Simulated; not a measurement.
The cell is AlB3O6 on the sites of β-Ga2O3 (relaxed group Cm); cell and atoms were relaxed with r2SCAN. The symmetry is Cm (No. 8, monoclinic); conventional cell a = 16.041 Å, b = 2.526 Å, c = 4.771 Å, β = 95.0°, 9.63 Å³ an atom. Al has 5 O at 1.74–1.80 Å; B has 4 O at 1.43–1.73 Å; B has 4 O at 1.41–1.54 Å; B has 3 O at 1.28–1.47 Å; O has 3 B at 1.47–1.73 Å; O has 3 B at 1.48–1.54 Å; O has 1 B at 1.43 Å and 2 Al at 1.80 Å; O has 1 B at 1.28 Å and 1 Al at 1.74 Å (further sites aren't listed).

```cif
data_structure
_symmetry_space_group_name_H-M 'P 1'
_symmetry_Int_Tables_number 1
_cell_length_a 8.1195
_cell_length_b 8.1195
_cell_length_c 4.7713
_cell_angle_alpha 85.065
_cell_angle_beta 85.065
_cell_angle_gamma 17.900
_cell_volume 96.31
loop_
_atom_site_label
_atom_site_type_symbol
_atom_site_fract_x
_atom_site_fract_y
_atom_site_fract_z
_atom_site_occupancy
Al1 Al 0.66898 0.66898 0.39459 1
B1 B 0.45929 0.45929 0.77521 1
B2 B 0.09463 0.09463 0.91068 1
B3 B 0.84648 0.84648 0.15939 1
O1 O 0.38578 0.38578 0.06216 1
O2 O 0.53946 0.53946 0.90627 1
O3 O 0.15065 0.15065 0.66156 1
O4 O 0.77727 0.77727 0.31588 1
O5 O 0.94495 0.94495 0.64787 1
O6 O 0.13251 0.13251 0.16639 1
```

The questions ask for values computed with a plane-wave code on this geometry. These are computed values for a spin-unpolarised cell that may be hypothetical; none is a measurement.

Question: Is there a gap with r2SCAN, and of what kind?

Answer: With r2SCAN the valence top lies at A and the conduction bottom at Γ, 5.628 eV higher; the smallest vertical gap, at Γ, is 5.634 eV. Least and direct gap differ so little that the kind isn't settled.

Question: What does HSE06 give for the gap (6×6×4 mesh)?

Answer: The HSE06 gap is indirect, 6.90 eV (A to Γ), below the direct gap of 6.91 eV at Γ. Least and direct gap differ so little that the kind isn't settled. The gap differs by +1.27 eV from r2SCAN's.

Question: Estimate the gap with PBE0 on 6×6×4.

Answer: With PBE0 the valence top lies at A and the conduction bottom at Γ, 7.67 eV higher; the smallest vertical gap, at Γ, is 7.68 eV. Least and direct gap differ so little that the kind isn't settled. The gap differs by +2.04 eV from r2SCAN's.

Question: What are ε∞ and the Born charges with r2SCAN?

Answer: The electronic dielectric tensor ε∞ is a tensor with principal values 2.37, 2.63, 2.71. Born charges, averaged over directions: Al +2.93, B +2.25 to +2.54, O -1.79 to -1.63 e.

The meshes of the hybrids are coarse, so their gaps aren't converged to the digits shown.

PBE's own run along the path (5.15 eV) came before the search for the edges and missed one, so it isn't listed.

Run times: 7 timed runs behind this (inputs of 10 atoms) took 12 s to 5.4 min of wall time each (median 2.8 min), on 4 threads of Intel Xeon Platinum 8375C (Ice Lake). Of these: PBE band structure, 12 s; r2SCAN single point, 24 s; PBE0 single point, 2.8 min; HSE06 single point, 2.8 min; r2SCAN relaxation, 3.7 min; PBE relaxation, 5.4 min. Launch command: `dft run input.yaml --threads 4 --pin off --max-ram 6451MiB --backend cpu --events-out ev --progress --plain --runs-dir out`. The times give a sense of scale, and aren't a controlled comparison. The hosts were shared, and the program was a development build.
